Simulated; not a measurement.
## Cu$_{3}$Ni single point

input.yaml

```yaml
crystal:
  lattice:
    - [3.638499, 0.0, 0.0]
    - [0.0, 3.638499, 0.0]
    - [0.0, 0.0, 3.601101]
  atoms:
    - { symbol: Cu, position: [0.0, 0.5, 0.5] }
    - { symbol: Cu, position: [0.5, 0.0, 0.5] }
    - { symbol: Cu, position: [0.5, 0.5, 0.0] }
    - { symbol: Ni, position: [0.0, 0.0, 0.0] }
  symmetry: { tolerance: 0.0003 }
kpoints:
  mp_grid: { grid: [9, 9, 9], shift: [0, 0, 0] }
  band_path:
    path:
      - [0.0, 0.0, 0.0]
      - [0.0, 0.5, 0.0]
      - [0.5, 0.5, 0.0]
      - [0.0, 0.0, 0.0]
      - [0.0, 0.0, 0.5]
      - [0.0, 0.5, 0.5]
      - [0.5, 0.5, 0.5]
      - [0.0, 0.0, 0.5]
      - [0.0, 0.5, 0.0]
      - [0.0, 0.5, 0.5]
      - [0.5, 0.5, 0.0]
    npoints: 6
magnetization:
  spin_polarized: false
scf:
  occupations: { method: cold, width: 0.2213 }
  lower_state_search: "off"
  max_iter: 200
hamiltonian:
  pseudopotentials: { kind: paw }
  xc: pbe
basis:
  ecutwfc: 420
  fft_grid_basis: typed
output:
  forces: true
  stress: true
  eigenvalues: true
  bader: true
  populations: true
  elf: true
  write_potential: true
  volumetric_format: npy
  dos:
    e_range: [-12, 8]
    de: 0.05
    projected: { site_lists: { Cu: [Cu], Ni: [Ni] } }
checkpoint:
  read: saved_state
```

The saved state is an earlier solution for the same cell, perhaps on another mesh. 

Output (shortened):

```
SCF iter   1: F=—  Δρ=5.56e-3  dr2=5.72e-3
SCF iter   2: F=—  S|Δr|=    0.00e0  Δρ=1.96e-3  dr2=1.05e-3
SCF iter   3: F=—  S|Δr|=    0.00e0  Δρ=6.68e-4  dr2=2.76e-4
SCF iter   4: F=—  S|Δr|=    0.00e0  Δρ=3.15e-4  dr2=6.40e-5
SCF iter   5: F=—  S|Δr|=    0.00e0  Δρ=9.23e-5  dr2=4.70e-6
SCF iter   6: F=—  S|Δr|=    0.00e0  Δρ=3.43e-5  dr2=5.10e-7
SCF iter   7: F=—  S|Δr|=    0.00e0  Δρ=3.54e-5  dr2=3.63e-7
SCF iter   8: F=-25715.1463 eV  S|Δr|=    0.00e0  Δρ=1.05e-5  dr2=3.98e-8
Free energy (F): -25715.1463 eV
Harris-Foulkes:  -25715.1463 eV  (|F-HF|=4.53e-8)
Internal energy: -25715.1887 eV  (E = F + TS)
E sigma→0 (E₀):  -25715.1604 eV
Entropy (-TS):   0.0424 eV (10.600 meV/atom)
Fermi energy:    16.1934 eV
--- Per-component energies (eV) ---
  E_band       = -1399.6926
  E_kinetic    = 1181.8766
  E_local      = -15803.4256  (includes V_loc(G=0)·N_el)
  E_nonlocal   = 1808.4453
  E_hartree    = 6877.3871
  E_xc         = -352.3451
  E_vxc        = -454.5279  (∫ρ·V_xc dr)
  E_paw        = -6621.6079  (= ΣΔE_a)
  E_vpaw       = -1886.8371  (= ΣTr[D̂ρ^β])
  E_aug_tail   = 0.0013  (compensation charges beyond the density's cutoff)
  E_ewald      = -12805.5202
  E_smearing   = 0.0424  (= −TS)
--- Stress (GPa, compression-positive) ---
       -3.8418       0.0000       0.0000
        0.0000      -3.8418       0.0000
        0.0000       0.0000      -3.4220
  P = ⅓ Tr σ = -3.7018 GPa (-37.018 kbar)
--- Löwdin populations: 4 sites ---
  site symbol       q [e]
     0     Cu     18.7961
     1     Cu     18.7961
     2     Cu     18.7932
     3     Ni     17.9169
  spilling = 0.0093 (of n_electrons = 75.0000)
```

Total energies depend on the potentials used, so only differences within one code and one set of settings carry meaning.

Origin: a known structure type with other elements, at an estimated volume, so it need not be a known compound. Caveats: no spin polarisation, so a magnetic state may lie lower; wide smearing.

Run time: the run behind this (4 atoms in its input) took 49 s (wall time) on one thread (processor not recorded). The program was a development build.
